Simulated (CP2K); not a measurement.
# PtS (Fm-3m) in CP2K: a series of runs

One crystal, PtS, is run at these levels: PBE, BLYP; tasks: single point.

Everything below comes from runs of CP2K 2026.2. Logs are shortened: lines on timing, memory, paths and dates and some standing lists are left out, and cuts for length are marked.

### 1 The crystal as given

The structure is cubic, space group Fm-3m (No. 225). The conventional cell has a = 5.335 Å, b = 5.335 Å, c = 5.335 Å, α = 90.00°, β = 90.00°, γ = 90.00°. Pt (site symmetry m-3m) is surrounded by 6 S at 2.67 Å. Around S (site symmetry m-3m) lie 6 Pt at 2.67 Å.

The cell comes from a database or a generator and needn't be the stable form of this composition.

### 2 Single point, PBE

pts_scf.inp

```
&GLOBAL
  PROJECT pts_scf
  RUN_TYPE ENERGY_FORCE
  PRINT_LEVEL LOW
&END GLOBAL
&FORCE_EVAL
  METHOD QS
  STRESS_TENSOR ANALYTICAL
  &DFT
    BASIS_SET_FILE_NAME BASIS_MOLOPT_UZH
    POTENTIAL_FILE_NAME POTENTIAL_UZH
    &MGRID
      CUTOFF 675
      REL_CUTOFF 60
      NGRIDS 5
    &END MGRID
    &QS
      METHOD GPW
      EPS_DEFAULT 1.0E-9
    &END QS
    &KPOINTS
      SCHEME MONKHORST-PACK 9 9 9
      GAMMA_CENTERED T
      SYMMETRY T
      SYMMETRY_BACKEND SPGLIB
    &END KPOINTS
    &SCF
      SCF_GUESS ATOMIC
      EPS_SCF 1.0E-6
      MAX_SCF 100
      ADDED_MOS 13
      CHOLESKY OFF
      EPS_EIGVAL 1.0E-7
      &DIAGONALIZATION ON
        ALGORITHM STANDARD
      &END DIAGONALIZATION
      &MIXING ON
        METHOD BROYDEN_MIXING
        ALPHA 0.4
        BETA 1.5
        NBUFFER 8
      &END MIXING
      &SMEAR ON
        METHOD FERMI_DIRAC
        ELECTRONIC_TEMPERATURE [K] 580.226
      &END SMEAR
    &END SCF
    &XC
      &XC_FUNCTIONAL PBE
      &END XC_FUNCTIONAL
    &END XC
    &PRINT
      &KPOINTS ON
      &END KPOINTS
      &MULLIKEN ON
      &END MULLIKEN
      &MO ON
        ENERGIES T
        OCCUPATION_NUMBERS T
        &EACH
          QS_SCF 0
        &END EACH
        ADD_LAST NUMERIC
      &END MO
    &END PRINT
  &END DFT
  &SUBSYS
    &CELL
      A 3.7724856429 0.0000000000 0.0000000000
      B 1.8862428214 3.2670684021 0.0000000000
      C 1.8862428214 1.0890228007 3.0802216290
      PERIODIC XYZ
    &END CELL
    &COORD
      SCALED
      Pt  0.5000000000 0.5000000000 0.5000000000
      S   0.0000000000 0.0000000000 0.0000000000
    &END COORD
    &KIND Pt
      BASIS_SET TZVP-MOLOPT-PBE-GTH-q18
      POTENTIAL GTH-PBE-q18
    &END KIND
    &KIND S
      BASIS_SET TZVP-MOLOPT-PBE-GTH-q6
      POTENTIAL GTH-PBE-q6
    &END KIND
    &PRINT
      &ATOMIC_COORDINATES ON
      &END ATOMIC_COORDINATES
      &CELL ON
      &END CELL
    &END PRINT
  &END SUBSYS
  &PRINT
    &FORCES ON
    &END FORCES
    &STRESS_TENSOR ON
    &END STRESS_TENSOR
  &END PRINT
&END FORCE_EVAL
```

Potentials or basis: POTENTIAL_UZH Pt GTH-PBE-q18, S GTH-PBE-q6; TZVP-MOLOPT-PBE-GTH basis.

The run is started by

```
OMP_NUM_THREADS=1 cp2k.psmp -i pts_scf.inp -o pts_scf.out
```

pts_scf.out:

```text

 CP2K| version string:                                       CP2K version 2026.2
 CP2K| Input file name                                               pts_scf.inp

 GLOBAL| Force Environment number                                              1
 GLOBAL| Basis set file name                                    BASIS_MOLOPT_UZH
 GLOBAL| Potential file name                                       POTENTIAL_UZH
 GLOBAL| MM Potential file name                                     MM_POTENTIAL
 GLOBAL| Coordinate file name                                      __STD_INPUT__
 GLOBAL| Method name                                                        CP2K
 GLOBAL| Project name                                                    pts_scf
 GLOBAL| Run type                                                   ENERGY_FORCE
 GLOBAL| FFT library                                                       FFTW3
[... 6 lines left out ...]
 GLOBAL| Total number of message passing processes                             1
 GLOBAL| Number of threads for this process                                    1
 GLOBAL| CPU model name                                                  UNKNOWN

 CELL| Volume [angstrom^3]:                                            37.963635
 CELL| Vector a [angstrom]:       3.772     0.000     0.000   |a| =     3.772486
 CELL| Vector b [angstrom]:       1.886     3.267     0.000   |b| =     3.772486
 CELL| Vector c [angstrom]:       1.886     1.089     3.080   |c| =     3.772486
 CELL| Angle (b,c), alpha [degree]:                                    60.000000
 CELL| Angle (a,c), beta  [degree]:                                    60.000000
 CELL| Angle (a,b), gamma [degree]:                                    60.000000
 CELL| Numerically orthorhombic:                                              NO
 CELL| Periodicity                                                           XYZ

 CELL_REF| Volume [angstrom^3]:                                        37.963635
 CELL_REF| Vector a [angstrom     3.772     0.000     0.000   |a| =     3.772486
 CELL_REF| Vector b [angstrom     1.886     3.267     0.000   |b| =     3.772486
 CELL_REF| Vector c [angstrom     1.886     1.089     3.080   |c| =     3.772486
 CELL_REF| Angle (b,c), alpha [degree]:                                60.000000
 CELL_REF| Angle (a,c), beta  [degree]:                                60.000000
 CELL_REF| Angle (a,b), gamma [degree]:                                60.000000
 CELL_REF| Numerically orthorhombic:                                          NO
 CELL_REF| Periodicity                                                       XYZ
[... 9 lines left out ...]
 TOTAL NUMBERS AND MAXIMUM NUMBERS

  Total number of            - Atomic kinds:                                   2
                             - Atoms:                                          2
                             - Shell sets:                                     2
                             - Shells:                                        18
                             - Primitive Cartesian functions:                 10
                             - Cartesian basis functions:                     59
                             - Spherical basis functions:                     52

  Maximum angular momentum of- Orbital basis functions:                        3
                             - Local part of the GTH pseudopotential:          2
                             - Non-local part of the GTH pseudopotential:      5

 MODULE QUICKSTEP: ATOMIC COORDINATES IN ANGSTROM

   Atom Kind Element         X             Y             Z       Z(eff)     Mass
      1    1 Pt   78      3.772486      2.178046      1.540111  18.0000 195.0840
      2    2 S    16      0.000000      0.000000      0.000000   6.0000  32.0650

 SCF PARAMETERS         Density guess:                                    ATOMIC
                        --------------------------------------------------------
                        max_scf:                                             100
[... 7 lines left out ...]
                        --------------------------------------------------------
                        level_shift [a.u.]:                             0.000000
                        added MOs                                        13    0
                        --------------------------------------------------------
                        Mixing method:                            BROYDEN_MIXING
[... 11 lines left out ...]
 *******************************************************************************
 BRILLOUIN| K-point scheme                                        Monkhorst-Pack
 BRILLOUIN| K-Point grid                                             9    9    9
 BRILLOUIN| Gamma-centered k-point mesh                                     ON
 BRILLOUIN| K-point symmetry accuracy                               0.100000E-05
 BRILLOUIN| K-Point point group symmetrization                                ON
 BRILLOUIN| Symmetry backend                                             SPGLIB
 BRILLOUIN| Symmetry reduction method                                    SPGLIB
 BRILLOUIN| Wavefunction type                                            COMPLEX
 BRILLOUIN| List of Kpoints [2 Pi/Bohr]                                       35
 BRILLOUIN| Number           Weight            X              Y              Z
 BRILLOUIN|     1           0.01097       -0.44444       -0.44444       -0.44444
 BRILLOUIN|     2           0.03292       -0.44444       -0.44444       -0.33333
 BRILLOUIN|     3           0.03292       -0.44444       -0.44444       -0.22222
 BRILLOUIN|     4           0.03292       -0.44444       -0.44444       -0.11111
 BRILLOUIN|     5           0.00823       -0.44444       -0.44444        0.00000
 BRILLOUIN|     6           0.01646       -0.44444       -0.44444        0.11111
[... 27 lines left out ...]
 BRILLOUIN|    34           0.00823       -0.11111       -0.11111        0.00000
 BRILLOUIN|    35           0.00137        0.00000        0.00000        0.00000
 *******************************************************************************

 Extrapolation method: initial_guess

 Number of electrons:                                                         24
 Number of occupied orbitals:                                                 12
 Number of molecular orbitals:                                                25

 Number of orbital functions:                                                 52
 Number of independent orbital functions:                                     52

 SCF WAVEFUNCTION OPTIMIZATION

  Step     Update method      Time    Convergence         Total energy    Change
  ------------------------------------------------------------------------------
     1 NoMix/Diag. 0.40E+00    2.4     0.52694819      -130.5547233158 -1.31E+02
     2 Broy./Diag. 0.40E+00    2.1     0.05858793      -131.3787408614 -8.24E-01
     3 Broy./Diag. 0.40E+00    2.1     0.03617508      -130.7658917896  6.13E-01
     4 Broy./Diag. 0.40E+00    2.1     0.00501789      -130.4354051157  3.30E-01
     5 Broy./Diag. 0.40E+00    2.1     0.00103315      -130.4159295219  1.95E-02
     6 Broy./Diag. 0.40E+00    2.1     0.00170274      -130.4098075750  6.12E-03
     7 Broy./Diag. 0.40E+00    2.1     0.00008778      -130.4035664345  6.24E-03
     8 Broy./Diag. 0.40E+00    2.1     0.00006735      -130.4038909541 -3.25E-04
     9 Broy./Diag. 0.40E+00    2.1     0.00004577      -130.4041739913 -2.83E-04
    10 Broy./Diag. 0.40E+00    2.1     0.00000663      -130.4040407358  1.33E-04
    11 Broy./Diag. 0.40E+00    2.1     0.00000938      -130.4039942362  4.65E-05
    12 Broy./Diag. 0.40E+00    2.1     0.00000060      -130.4039935376  6.99E-07

  *** SCF run converged in    12 steps ***

  Electronic density on regular grids:        -23.9999999887        0.0000000113
  Core density on regular grids:               23.9999999830       -0.0000000170
  Total charge density on r-space grids:       -0.0000000057
  Total charge density g-space grids:          -0.0000000057

  Overlap energy of the core charge distribution:               0.00000000000153
  Self energy of the core charge distribution:               -206.88326472754181
  Core Hamiltonian energy:                                     45.85526892723239
  Hartree energy:                                              44.52786611697923
  Exchange-correlation energy:                                -13.90356694970762
  Electronic entropic energy:                                  -0.00029690461203
  Fermi energy:                                                 0.31289412149534

  Total energy:                                              -130.40399353762913
  Total energy (extrapolated to T->0):                       -130.40384508532313

 MO| EIGENVALUES AND OCCUPATION NUMBERS FOR K POINT 1
 MO|
 MO|  Index      Eigenvalue [a.u.]        Eigenvalue [eV]             Occupation
 MO|      1              -3.270813             -89.003350               2.000000
 MO|      2              -1.606825             -43.723944               2.000000
 MO|      3              -1.606502             -43.715155               2.000000
 MO|      4              -1.606502             -43.715153               2.000000
 MO|      5              -0.166028              -4.517857               2.000000
 MO|      6               0.065388               1.779294               2.000000
[... 17 lines left out ...]
 MO|     24               1.152464              31.360128               0.000000
 MO|     25               1.152464              31.360151               0.000000
 MO| Sum:                                                              22.000000
 MO| E(Fermi):            0.312894 a.u.          8.514282 eV

 MO| EIGENVALUES AND OCCUPATION NUMBERS FOR K POINT 2
 MO|
 MO|  Index      Eigenvalue [a.u.]        Eigenvalue [eV]             Occupation
 MO|      1              -3.270813             -89.003337               2.000000
 MO|      2              -1.606794             -43.723089               2.000000
 MO|      3              -1.606524             -43.715737               2.000000
 MO|      4              -1.606514             -43.715462               2.000000
 MO|      5              -0.168741              -4.591689               2.000000
 MO|      6               0.077191               2.100471               2.000000
[... 363 lines left out ...]
 MO| EIGENVALUES AND OCCUPATION NUMBERS FOR K POINT 14
 MO|
 MO|  Index      Eigenvalue [a.u.]        Eigenvalue [eV]             Occupation
 MO|      1              -3.270808             -89.003217               2.000000
 MO|      2              -1.606755             -43.722020               2.000000
 MO|      3              -1.606666             -43.719594               2.000000
 MO|      4              -1.606586             -43.717431               2.000000
 MO|      5              -0.165441              -4.501871               2.000000
 MO|      6               0.128687               3.501763               2.000000
[... 17 lines left out ...]
 MO|     24               1.211677              32.971401               0.000000
 MO|     25               1.221049              33.226422               0.000000
 MO| Sum:                                                              26.000000
 MO| E(Fermi):            0.312894 a.u.          8.514282 eV

 [... the levels of further k-points ...]

 !-----------------------------------------------------------------------------!
                     Mulliken Population Analysis

 #  Atom  Element  Kind  Atomic population                           Net charge
       1     Pt       1         17.830376                              0.169624
       2     S        2          6.169624                             -0.169624
 # Total charge                             24.000000                 -0.000000

 !-----------------------------------------------------------------------------!

 ENERGY| Total FORCE_EVAL ( QS ) energy [hartree]           -130.403992378317241

 FORCES| Atomic forces [hartree/bohr]
 FORCES|   Atom     x               y               z               |f|
 FORCES|      1 -6.56608912E-14 -2.20190077E-13  1.56115066E-13   2.77789375E-13
 FORCES|      2 -2.38739387E-14  1.72357917E-14 -1.00105647E-14   3.11006249E-14
 FORCES| Sum    -8.95348299E-14 -2.02954285E-13  1.46104502E-13
 FORCES| Total atomic force                                       2.65619000E-13

 STRESS| Analytical stress tensor [bar]
 STRESS|                        x                   y                   z
 STRESS|      x       -1.60547046017E+05  -7.36597962886E-02   3.32560955003E-02
 STRESS|      y       -7.36597962886E-02  -1.60546647576E+05   1.01649839451E-01
 STRESS|      z        3.32560955003E-02   1.01649839451E-01  -1.60546754631E+05
 STRESS| 1/3 Trace                                            -1.60546816075E+05
 STRESS| Determinant                                          -4.13813916177E+15

 STRESS| Eigenvectors and eigenvalues of the analytical stress tensor [bar]
 STRESS|                        1                   2                   3
 STRESS| Eigenvalues  -1.60547067956E+05  -1.60546798770E+05  -1.60546581498E+05
 STRESS|      x           0.962785395145      0.250127607253     -0.102374132407
 STRESS|      y           0.209884892010     -0.453325645275      0.866281819873
 STRESS|      z          -0.170272179179      0.855530267977      0.488953316353
```

Wall time 31 s (1 thread of Arm Neoverse V1, shared host); peak memory 0.31 GiB.

What came out:

```
Free energy            : -3548.4731 eV
Pressure               : -16.1 GPa
Band gap on the k mesh : none (metal or under the smearing width)
Mulliken charges       : Pt +0.17; S -0.17 e
```

Levels at points of the mesh, in eV from the Fermi level:
| k point | band 8 | band 9 | band 10 | band 11 | band 12 | band 13 | band 14 | band 15 | band 16 | band 17 |
| --- | --- | --- | --- | --- | --- | --- | --- | --- | --- | --- |
| (0.00, 0.00, 0.00) | -2.61 | -2.61 | -2.61 | -1.80 | -1.80 | -1.80 | 0.92 | 11.36 | 11.36 | 11.36 |

Caveat: Mulliken charges move with the basis; the basis of atomic orbitals isn't converged, which shifts pressures, moduli and gaps. Spin-orbit coupling is left out, which matters for the levels of Pt.

(Part 1 of 2 ends here.)
